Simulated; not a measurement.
# ZrSi3 in the AuCu3-type structure

Computed with an electronic-structure code (plane waves, PAW, 420 eV cutoff): PBE, scalar-relativistic, no spin polarisation, Γ-centred 8×8×8 mesh, 0.05 eV Gaussian smearing. The datasets are the program's generated set soft_2.

```
CELL_PARAMETERS angstrom
3.98994 0.00000 0.00000
0.00000 3.98994 0.00000
0.00000 0.00000 3.98994
ATOMIC_POSITIONS crystal
Zr 0.00000 0.00000 0.00000
Si 0.00000 0.50000 0.50000
Si 0.50000 0.50000 0.00000
Si 0.50000 0.00000 0.50000
```

The cell came from substitution into a structure type; whether the compound takes it is for experiment to say.

The geometry was relaxed with PBE and stays fixed; the gap of the first row includes a band path, the others are on their meshes. A negative pressure means that the level wants a smaller cell.

```tsv
level	k-mesh	gap (eV)	P (GPa)	rough cost (core-min)
PBE	8×8×8	metal	0.0	–
LDA	8×8×8	metal	-5.4	0.04
PBE with spin–orbit coupling	8×8×8	metal	0.0	0.3
```

What do the gap and the pressure become under PBEsol (8×8×8)?

Gap zero (metallic), pressure -3.5 GPa; cost roughly 2.4 core-seconds.

What do the gap and the pressure become under r²SCAN (8×8×8, 500 eV)?

Gap zero (metallic), pressure -1.6 GPa; cost about 7 core-seconds.

**Reading the ladder.**

To first order a pressure P at this geometry moves the equilibrium volume by ΔV/V ≈ P/B0, with B0 = 115 GPa from PBE's equation of state: r²SCAN −1.56/114.8 = −1.4 %, about 15.7 Å³/atom; PBEsol −3.47/114.8 = −3.0 %, about 15.4 Å³/atom; LDA −5.39/114.8 = −4.7 %, about 15.1 Å³/atom (from 15.88). These are estimates, not relaxations.

The pressures rise from LDA over PBEsol to PBE. The gradient terms favour an uneven density and so weaken the binding; PBEsol's are smaller than PBE's, and LDA has none.

Pressures are a third of the stress tensor's trace; costs are rough, on shared cores (Arm Neoverse V2).
